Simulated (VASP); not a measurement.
# LuP in VASP: one cell, several levels of theory, part 2 of 2

The system is LuP (zincblende), a generated structure that needn't be the ground state.

VASP 6.6.1, plane waves, PAW.

### 3 r2SCAN at this geometry

Contents of INCAR:

```
ENCUT = 520.000000
SIGMA = 0.010000
EDIFF = 1.00e-07
ALGO = Normal
METAGGA = R2SCAN
PREC = Accurate
IBRION = -1
ISIF = 2
ISMEAR = 0
NBANDS = 14
NELM = 120
NSW = 0
LASPH = .TRUE.
LCHARG = .FALSE.
LWAVE = .FALSE.
LREAL = .FALSE.
```

Contents of KPOINTS:

```
KPOINTS created by Atomic Simulation Environment
0
Gamma
8 8 8
0 0 0
```

Contents of KPOINTS_OPT:

```
special points
6
Reciprocal
0.0000000000 0.0000000000 0.0000000000 1
-0.5000000000 -0.5000000000 0.0000000000 1
-0.3750000000 -0.3750000000 0.2500000000 1
-0.3750000000 0.0000000000 0.3750000000 1
0.0000000000 0.0000000000 0.5000000000 1
-0.5000000000 -0.2500000000 0.2500000000 1
```

Contents of POSCAR:

```
Lu P
 1.0000000000000000
     0.0000000000000000    3.0687482069316721    3.0687482069316721
     3.0687482069316721    0.0000000000000000    3.0687482069316721
     3.0687482069316721    3.0687482069316721    0.0000000000000000
 Lu  P
   1   1
Cartesian
  0.0000000000000000  0.0000000000000000 -0.0000000000000000
  1.5343741034658360  1.5343741034658360  1.5343741034658360
```

On the command line:

```sh
mpirun -np 1 vasp_std
```

Standard output, without the iteration lines:

```text
POSCAR found type information on POSCAR LuP
 POSCAR found :  2 types and       2 ions
 -----------------------------------------------------------------------------
|                                                                             |
|                                                                             |
|     You enforced a specific xc type in the INCAR file but a different       |
|     I HOPE YOU KNOW WHAT YOU ARE DOING!                                     |
|                                                                             |
 -----------------------------------------------------------------------------

 LDA part: xc-table for (None), standard interpolation
 POSCAR, INCAR and KPOINTS ok, starting setup
 FFT: planning ... GRIDC
 FFT: planning ... GRID_SOFT
 FFT: planning ... GRID
 WAVECAR not read
 entering main loop
 Start KPOINTS_OPT (optional k-point list driver)
k-point batch [1-6\6]
```

OSZICAR:

```text
N       E                     dE             d eps       ncg     rms          rms(c)
DAV:   1     0.196212461141E+01    0.19621E+01   -0.63691E+03  1200   0.101E+03
DAV:   2    -0.497819076865E+02   -0.51744E+02   -0.48052E+02  1380   0.373E+02
DAV:   3    -0.521249307489E+02   -0.23430E+01   -0.23329E+01  1282   0.542E+01
DAV:   4    -0.521476241583E+02   -0.22693E-01   -0.22662E-01  1146   0.381E+00
DAV:   5    -0.521483845829E+02   -0.76042E-03   -0.76004E-03  1240   0.638E-01    0.241E+01
DAV:   6    -0.495838126932E+02    0.25646E+01   -0.16444E+00  1386   0.219E+01    0.142E+01
DAV:   7    -0.496240190050E+02   -0.40206E-01   -0.71830E-01  1518   0.871E+00    0.398E+00
DAV:   8    -0.496177291686E+02    0.62898E-02   -0.79575E-02  1460   0.314E+00    0.894E-01
DAV:   9    -0.496173757518E+02    0.35342E-03   -0.40375E-03  1374   0.540E-01    0.218E-01
DAV:  10    -0.496175321937E+02   -0.15644E-03   -0.88636E-04  1332   0.248E-01    0.144E-01
DAV:  11    -0.496175154669E+02    0.16727E-04   -0.15265E-04  1480   0.154E-01    0.498E-02
DAV:  12    -0.496175227195E+02   -0.72526E-05   -0.10056E-05  1204   0.236E-02    0.236E-03
DAV:  13    -0.496175222351E+02    0.48441E-06   -0.66543E-07  1356   0.101E-02    0.152E-03
DAV:  14    -0.496175219863E+02    0.24879E-06   -0.24600E-08   676   0.306E-03    0.505E-04
DAV:  15    -0.496175219308E+02    0.55534E-07   -0.99277E-09   598   0.153E-03
   1 F= -.49617522E+02 E0= -.49617522E+02  d E =-.258417E-16
       N       E                     dE             ncg
DAV:   1    -0.127502531040E+03   -0.29231E+04      252
DAV:   2    -0.427279810996E+03   -0.29978E+03      282
DAV:   3    -0.438854746847E+03   -0.11575E+02      246
DAV:   4    -0.438958459996E+03   -0.10371E+00      248
DAV:   5    -0.438962634800E+03   -0.41748E-02      240
DAV:   6    -0.438962722507E+03   -0.87706E-04      254
DAV:   7    -0.438962725418E+03   -0.29112E-05      260
DAV:   8    -0.438962725440E+03   -0.22438E-07      156
```

OUTCAR, selected sections:

```text
k-points           NKPTS =     29   k-points in BZ     NKDIM =     29   number of bands    NBANDS=     14

   NELECT =      14.0000    total number of electrons

   dimension x,y,z NGX =    32 NGY =   32 NGZ =   32
   dimension x,y,z NGXF=    64 NGYF=   64 NGZF=   64

  energy-cutoff  :      520.00
  volume of cell :       57.80
      direct lattice vectors                 reciprocal lattice vectors
     0.000000000  3.068748207  3.068748207    -0.162932885  0.162932885  0.162932885
     3.068748207  0.000000000  3.068748207     0.162932885 -0.162932885  0.162932885
     3.068748207  3.068748207  0.000000000     0.162932885  0.162932885 -0.162932885

 k-points in reciprocal lattice and weights: KPOINTS created by Atomic Simulation Env
   0.00000000  0.00000000  0.00000000       0.002
   0.12500000  0.00000000  0.00000000       0.016
   0.25000000  0.00000000  0.00000000       0.016
   0.37500000  0.00000000  0.00000000       0.016
   0.50000000  0.00000000  0.00000000       0.008
   0.12500000  0.12500000  0.00000000       0.012
   0.25000000  0.12500000  0.00000000       0.047
   0.37500000  0.12500000  0.00000000       0.047
[... 21 more k-points ...]

 E-fermi :   1.1245

 k-point     1 :       0.0000    0.0000    0.0000
  band No.  band energies     occupation
      1     -25.4604      2.00000
      2     -25.4604      2.00000
      3     -25.4603      2.00000
      4      -8.1690      2.00000
      5       0.3696      2.00000
      6       0.3697      2.00000
      7       0.3697      2.00000
      8       4.7268      0.00000
      9       5.4014      0.00000
     10       5.4014      0.00000
     11       9.1854      0.00000
     12       9.1855      0.00000
     13       9.1855      0.00000
     14      11.0612      0.00000

 k-point     2 :       0.1250    0.0000    0.0000
  band No.  band energies     occupation
      1     -25.4695      2.00000
      2     -25.4617      2.00000
      3     -25.4617      2.00000
      4      -8.0535      2.00000
      5       0.0494      2.00000
      6       0.4249      2.00000
      7       0.4249      2.00000
      8       5.2825      0.00000
      9       5.2825      0.00000
     10       5.3160      0.00000
     11       8.7004      0.00000
     12       9.4358      0.00000
     13       9.4359      0.00000
     14      10.1695      0.00000

 k-point     3 :       0.2500    0.0000    0.0000
  band No.  band energies     occupation
      1     -25.4914      2.00000
      2     -25.4650      2.00000
      3     -25.4649      2.00000
      4      -7.7616      2.00000
      5      -0.5123      2.00000
      6       0.5457      2.00000
      7       0.5458      2.00000
      8       5.2029      0.00000
      9       5.2029      0.00000
     10       6.2313      0.00000
     11       7.6567      0.00000
     12       9.0572      0.00000
     13       9.0574      0.00000
     14       9.4019      0.00000

 k-point     4 :       0.3750    0.0000    0.0000
  band No.  band energies     occupation
      1     -25.5132      2.00000
      2     -25.4682      2.00000
      3     -25.4682      2.00000
      4      -7.4487      2.00000
      5      -0.9090      2.00000
      6       0.6432      2.00000
      7       0.6433      2.00000
      8       5.4707      0.00000
      9       5.4708      0.00000
     10       5.6823      0.00000
     11       7.2893      0.00000
     12       7.9634      0.00000
     13       7.9636      0.00000
     14      10.4765      0.00000

 k-point     5 :       0.5000    0.0000    0.0000
  band No.  band energies     occupation
      1     -25.5222      2.00000
      2     -25.4695      2.00000
      3     -25.4695      2.00000
      4      -7.3121      2.00000
      5      -1.0401      2.00000
      6       0.6754      2.00000
      7       0.6755      2.00000
      8       5.2323      0.00000
      9       5.8253      0.00000
     10       5.8254      0.00000
     11       7.1850      0.00000
     12       7.2744      0.00000
     13       7.2745      0.00000
     14      11.8545      0.00000

 k-point     6 :       0.1250    0.1250    0.0000
  band No.  band energies     occupation
      1     -25.4696      2.00000
      2     -25.4636      2.00000
      3     -25.4636      2.00000
      4      -8.0148      2.00000
      5      -0.0422      2.00000
      6       0.4470      2.00000
      7       0.4470      2.00000
      8       4.8696      0.00000
      9       5.5550      0.00000
     10       5.5686      0.00000
     11       9.0162      0.00000
     12       9.0162      0.00000
     13       9.5300      0.00000
     14       9.7873      0.00000

 k-point     7 :       0.2500    0.1250    0.0000
  band No.  band energies     occupation
      1     -25.4860      2.00000
      2     -25.4673      2.00000
      3     -25.4665      2.00000
      4      -7.7805      2.00000
      5      -0.4629      2.00000
      6       0.5236      2.00000
      7       0.5561      2.00000
      8       4.5536      0.00000
      9       5.6714      0.00000
     10       6.4451      0.00000
     11       7.8372      0.00000
     12       8.6125      0.00000
     13       9.2394      0.00000
     14      10.1129      0.00000

 k-point     8 :       0.3750    0.1250    0.0000
  band No.  band energies     occupation
      1     -25.5066      2.00000
      2     -25.4709      2.00000
      3     -25.4705      2.00000
      4      -7.4711      2.00000
      5      -0.8074      2.00000
      6       0.5332      2.00000
      7       0.6709      2.00000
      8       4.6289      0.00000
      9       5.8573      0.00000
     10       5.8629      0.00000
     11       7.7628      0.00000
     12       7.7720      0.00000
     13       8.8373      0.00000
     14      10.2783      0.00000

 k-point     9 :       0.5000    0.1250    0.0000
  band No.  band energies     occupation
      1     -25.5189      2.00000
      2     -25.4747      2.00000
      3     -25.4714      2.00000
      4      -7.2714      2.00000
      5      -0.9349      2.00000
      6       0.4726      2.00000
      7       0.7307      2.00000
      8       4.7707      0.00000
      9       5.4847      0.00000
     10       5.8698      0.00000
     11       7.3458      0.00000
     12       7.7035      0.00000
     13       8.0160      0.00000
     14      11.7963      0.00000

[... the tables of k-points 10 to 29 left out ...]

  Total       -0.0961554     -0.0961554     -0.0961554      0.0000000     -0.0000000      0.0000000
  in kB       -2.6654506     -2.6654506     -2.6654506      0.0000000     -0.0000000      0.0000000
  external PRESSURE =      -2.6654506 kB  Pullay stress =       0.0000000 kB

 POSITION                                       TOTAL-FORCE (eV/Angst)
 -----------------------------------------------------------------------------------
      0.00000      0.00000      0.00000        -0.000000     -0.000000     -0.000000
      1.53437      1.53437      1.53437         0.000000      0.000000      0.000000
 -----------------------------------------------------------------------------------
    total drift:                                0.000000      0.000000      0.000000

  FREE ENERGIE OF THE ION-ELECTRON SYSTEM (eV)
  ---------------------------------------------------
  free  energy   TOTEN  =       -49.6175219308 eV

  energy  without entropy=      -49.6175219308  energy(sigma->0) =      -49.61752193
```

Hardware: 1 MPI rank of Intel Xeon Platinum 8488C, shared host.

The levels at the points of KPOINTS_OPT are read from vasprun.xml.

Levels at the named points, in eV from the top of band v (v: the last filled band by count, c: the next):

```
point    v−1      v     c   c+1
    Γ  -0.70  -0.70  3.66  4.33
    X   0.00   0.00  2.01  3.82
    U  -0.85  -0.09  2.32  4.24
    K  -0.85  -0.09  2.32  4.24
    L  -0.40  -0.40  4.16  4.75
    W  -1.34  -0.09  2.19  4.07
```

Gap with r2SCAN: 2.01 eV, direct (X). Pressure: -0.27 GPa; the forces vanish within 0.01 eV/Å.

### 4 Summary

What follows sums up all 2 parts.

| level | gap (eV) | pressure (GPa) | unnamed code: gap (eV) | unnamed code: pressure (GPa) |
| --- | --- | --- | --- | --- |
| PBE | 1.70 | 0.72 | 1.68 | 0.68 |
| r2SCAN | 2.01 | -0.27 | 1.98 | -0.01 |

The gap runs from 1.70 eV (PBE) to 2.01 eV (r2SCAN). Spin-orbit coupling is left out, though the cell holds Lu (Z = 71); in an element this heavy it can shift bands and gaps by tenths of an eV. At this one volume the pressure spans -0.3 GPa (r2SCAN) to 0.7 GPa (PBE): PBE wants the largest cell and r2SCAN the smallest. The two programs agree on the gap within 0.04 eV, far less than the spread between functionals. Datasets and cutoffs are each program's own. VASP's cell holds 14 valence electrons and the unnamed code's 30.

Wall time of the runs with 2 atoms in the input: PBE single point, 25 s; r2SCAN single point, 70 s. They ran on one MPI rank of Intel Xeon Platinum 8488C. The times give a sense of scale, and aren't a controlled comparison. The machines were shared with other jobs, which can slow a run.
